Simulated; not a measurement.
# TiO, 4 atoms: a single-point run on CPU cores

Wanted: a converged self-consistent solution for TiO in a cell of 4 atoms; the run's time is noted too.

Program: an electronic-structure code early development. Level of theory: run time, single point, PBE+U, NC. These are calculated values, not measurements.

### 1 The starting structure

The structure is cubic, space group Fm-3m (No. 225). The conventional cell has a = 4.180 Å, b = 4.180 Å, c = 4.180 Å, α = 90.00°, β = 90.00°, γ = 90.00°. Ti (site symmetry m-3m) has 6 O at 2.09 Å as nearest neighbours. O (site symmetry m-3m) has 6 Ti at 2.09 Å as nearest neighbours.

Coordinates:

```
Ti O
1.0
     4.18000    2.09000    2.09000
     2.09000    4.18000    2.09000
     2.09000    2.09000    4.18000
Ti O
2 2
Direct
  0.00000 0.00000 0.00000
  0.50000 0.50000 0.50000
  0.25000 0.25000 0.25000
  0.75000 0.75000 0.75000
```

### 2 Running it

Input file input.yaml:

```yaml
crystal:
  lattice:
    - [4.18, 2.09, 2.09]
    - [2.09, 4.18, 2.09]
    - [2.09, 2.09, 4.18]
  atoms:
    - { symbol: Ti, position: [0, 0, 0], spin: 1.0 }
    - { symbol: Ti, position: [0.5, 0.5, 0.5], spin: -1.0 }
    - { symbol: O, position: [0.25, 0.25, 0.25] }
    - { symbol: O, position: [0.75, 0.75, 0.75] }
kpoints:
  mp_grid: { grid: [3, 3, 3], shift: [0, 0, 0] }
hamiltonian:
  xc: pbe
  pseudopotentials: { kind: nc }
  hubbard: [{ species: Ti, l: d, shell: 3, u_eff: 4.0 }]
scf:
  occupations: { method: fermi_dirac }
  convergence: { dm_fallback: { after: 8, dr2: "1.0e-12 eV" } }
magnetization:
  spin_polarized: true
```

Launch:

```
$ dft run input --backend cpu --max-ram 8GiB --threads 2 --events-out ev
```

The run wrote its events to ev, one JSON record a line, each with the seconds since the start. Shown abridged and rounded, without the events on hardware, phases and memory, routine notices, empty fields, tables of k points and occupations, and bookkeeping fields. The stream was stored slimmed: long arrays are kept only as their count, sum of squares and largest size, and of events that repeat many times not all were kept.

ev, cut to the lines that bear on the results:

```text
{"event":"step_started","wall_s":0.307,"data":{"kind":"scf"}}
{"event":"scf_started","wall_s":0.352,"data":{"index":0,"role":"production"}}
[...]
{"event":"finished","wall_s":2.193,"data":{"n_iterations":14,"converged":true,"free_energy_ev":-4162.148586,"memory":{"peak_rss_gib":0.53241}}}
{"event":"step_finished","wall_s":2.200,"data":{"kind":"scf"}}
```

It took 2.2 s on 2 threads of Arm Neoverse V2 (Grace), shared host; peak memory 0.9 GiB. 

### 3 Derived from the events

Residual in the first SCF:

pass, log10 dr2 and a bar:
```
        1        0.2 ##############################
        2       -0.2 ############################
        3       -1.0 #########################
        4       -1.6 #######################
        5       -2.3 #####################
        6       -2.5 ####################
        7       -2.4 ####################
        8       -2.1 #####################
        9       -3.0 ##################
       10       -3.5 ################
       11       -4.4 #############
       12       -4.7 ############
       13       -6.4 #####
       14       -7.7
```

Where the time went, from the events:

| stage | seconds | share (%) |
| --- | --- | --- |
| start-up | 0.35 | 16 |
| first SCF | 1.8 | 84 |
| all after it | 0.008 | 0 |

### 4 Outcome

| quantity | value |
| --- | --- |
| time per pass of the first SCF | 0.13 s |
| free energy | -4162.1486 eV (-1040.5371 eV/atom) |
| electrons solved for | 36 |
| SCF passes in all | 14 |
| total and absolute magnetisation | 0.00, 3.31 μB |
| site moments | Ti -1.16 to +1.16, O +0.00 μB |
| wall time | 2.2 s (2 threads of Arm Neoverse V2 (Grace), shared host) |

What this shows: Of the time up to the last event, 84 % went to the first SCF. The state found has moments that cancel. Another start could end lower. With sampling this coarse (it equals a supercell 8 Å thick at its thinnest) the numbers aren't converged for the crystal.
